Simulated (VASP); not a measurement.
# From VASP inputs to the unnamed code: CsI (zincblende)

INCAR

```
ISIF = 2
IBRION = -1
NSW = 0
METAGGA = R2SCAN
SIGMA = 0.01
LWAVE = .FALSE.
LASPH = .TRUE.
NELM = 120
ALGO = Normal
ENCUT = 520
NBANDS = 15
ISMEAR = 0
PREC = Accurate
EDIFF = 1E-7
LELF = .TRUE.
LCHARG = .TRUE.
LREAL = .FALSE.
```

KPOINTS

```
KPOINTS created by Atomic Simulation Environment
0
Gamma
6 6 6
0 0 0
```

KPOINTS_OPT

```
special points
6
Reciprocal
0.0000000000 0.0000000000 0.0000000000 1
0.5000000000 0.0000000000 0.5000000000 1
0.5000000000 0.2500000000 0.7500000000 1
0.3750000000 0.3750000000 0.7500000000 1
0.5000000000 0.5000000000 0.5000000000 1
0.6250000000 0.2500000000 0.6250000000 1
```

POSCAR

```
Cs I
 1.0000000000000000
     0.0000000000000000    4.3710249417000000    4.3710249417000000
     4.3710249417000000    0.0000000000000000    4.3710249417000000
     4.3710249417000000    4.3710249417000000    0.0000000000000000
 Cs  I
   1   1
Cartesian
  0.0000000000000000  0.0000000000000000  0.0000000000000000
  2.1855124708500000  2.1855124708500000  2.1855124708500000
```

VASP ran with the recommended PBE PAW datasets (16 valence electrons in the cell).

Question: Write an unnamed-code input for this cell and level of theory.

Answer: 

```yaml
crystal:
  lattice:
    - [0.0, 4.3710249417, 4.3710249417]
    - [4.3710249417, 0.0, 4.3710249417]
    - [4.3710249417, 4.3710249417, 0.0]
  atoms:
    - { symbol: Cs, position: [0.0, 0.0, 0.0] }
    - { symbol: I, position: [0.25, 0.25, 0.25] }
kpoints:
  mp_grid: { grid: [6, 6, 6] }
  band_path:
    path:
      - [0.0, 0.0, 0.0]
      - [0.5, 0.0, 0.5]
      - [0.5, 0.25, 0.75]
      - [0.375, 0.375, 0.75]
      - [0.5, 0.5, 0.5]
      - [0.625, 0.25, 0.625]
    npoints: 1
hamiltonian:
  xc: r2scan
scf:
  occupations: { method: fixed }
  n_extra_bands: 4
output:
  forces: true
  stress: true
  eigenvalues: true
```

Other inputs would serve too.

```json
{"": "gap between bands v and c", "VASP": "4.28 eV", "unnamed code": "4.29 eV"}
{"": "least direct gap", "VASP": "4.40 eV", "unnamed code": "4.41 eV"}
{"": "pressure", "VASP": "0.0 GPa", "unnamed code": "0.0 GPa"}
```

Datasets and cutoffs are each program's own. VASP's cell holds 16 valence electrons and the unnamed code's 26. The unnamed code's stress includes a Pulay correction; VASP's doesn't.

The r2SCAN single point behind this (2 atoms in its input) took 3.1 min (wall time) on one MPI rank of Intel Xeon Platinum 8488C. The command was `mpirun -np 1 vasp_std`. The host was shared with other jobs, which can slow a run.
